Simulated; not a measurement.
Level of theory: DFT PBE, scalar-relativistic, plane waves, PAW. The final run on the 8-atom cell used 420 eV, a Γ-centred 6×6×2 mesh, 0.02 eV smearing and no spin polarisation.

Energies over the elements count from the elements' standard structures at the same level (H₂ as a molecule), with no fitted energy shifts.

Question: Propose a candidate for a hexagonal wide-gap insulator made of Cs and H, with a gap near 3.1 eV, a formation energy near −0.11 eV/atom and a density near 2.60 g/cm³, in a cell of 8 atoms.

Answer: CsH, space group P6_3mc (No. 186). Cs on its first site has 4 H at 3.03–3.05 Å; Cs on its second site has 4 H at 3.01–3.03 Å; around H on its first site lie 4 Cs at 3.03–3.05 Å; around H on its second site lie 4 Cs at 3.01–3.03 Å.

```cif
data_structure
_symmetry_space_group_name_H-M 'P6_3mc'
_symmetry_Int_Tables_number 186
_cell_length_a 4.9949
_cell_length_b 4.9949
_cell_length_c 15.8347
_cell_angle_alpha 90.000
_cell_angle_beta 90.000
_cell_angle_gamma 120.000
_cell_volume 342.14
loop_
_atom_site_label
_atom_site_type_symbol
_atom_site_symmetry_multiplicity
_atom_site_Wyckoff_symbol
_atom_site_fract_x
_atom_site_fract_y
_atom_site_fract_z
_atom_site_occupancy
Cs1 Cs 2 a 0.00000 0.00000 0.99703 1
Cs2 Cs 2 b 0.33333 0.66667 0.24809 1
H1 H 2 a 0.00000 0.00000 0.18963 1
H2 H 2 b 0.33333 0.66667 0.43839 1
```

| Item | Value |
| --- | --- |
| Volume per atom | 42.77 Å³ |
| Density | 2.60 g/cm³ |
| Energy over the elements | −0.110 eV/atom |
| Gap on the 6×6×2 mesh of the 8-atom cell | 3.08 eV |

The structure comes from a generated guess, relaxed at this level; another structure or a mixture of phases may lie lower. The answer needn't be unique; the calculation gave this one.

Kohn–Sham gaps at this level usually fall short of measured ones. With hydrogen, zero-point motion can shift formation energies by some tens of meV/atom. A later test with randomly moved atoms came back to the same energy, though modes that don't fit the test's cell weren't probed.

Wall-clock times with 8 atoms in the input, where recorded: PBE single point, 10 s; PBE cell relaxation, 2.5 min. They ran on one thread of Arm Neoverse N1. Launch command: `dft run input.yaml --threads 1 --pin off --max-ram 2560MiB --backend cpu --events-out ev --progress --plain --runs-dir out`. Each time covers all that its run computed. The hosts were shared with other jobs. The program was a development build.
